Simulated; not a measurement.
Input of a run:

The input input.yaml:

```yaml
crystal:
  lattice:
    - [3.33856, 0.0, 0.0]
    - [-1.66928, 2.89128, 0.0]
    - [0.0, 0.0, 4.49883]
  atoms:
    - { symbol: Ti, position: [0.0, 0.0, 0.5] }
    - { symbol: S, position: [0.0, 0.0, 0.0] }
kpoints:
  mp_grid: { grid: [9, 9, 6] }
scf:
  occupations: { method: fermi_dirac, width: 0.05 }
hamiltonian:
  xc: pbe
  pseudopotentials: { kind: all_electron, lapw: { basis_error: 0.002 } }
output: {}
phonons:
  method: fd
  supercell: [1, 1, 1]
```

Potentials or basis: all-electron LAPW, scalar-relativistic.

Command:

```sh
$ dft run input.yaml --threads 1 --pin off --max-ram 3072MiB --backend cpu --events-out ev --progress --plain --runs-dir out
```

Q: What does it give for the highest phonon frequency at Γ?

A: 364 cm⁻¹.

Q: Estimate the most unstable mode.

A: 60i cm⁻¹.

Q: Estimate the band gap on the k mesh.

A: None (metal or under the smearing width).

Phonon frequencies in cm⁻¹ (negative: imaginary):
```csv
q point,frequencies
"(0.000, 0.000, 0.000)",-60 -60 0 0 0 364
```

Caveat: a metal's response needs a denser mesh; some modes are imaginary.

The PBE phonon run behind this took 2.6 min on one thread of Intel Xeon at 2.5 GHz (Skylake/Cascade Lake), with a peak memory of 0.47 GiB. The host was shared, so the time is rough. The program was a development build.
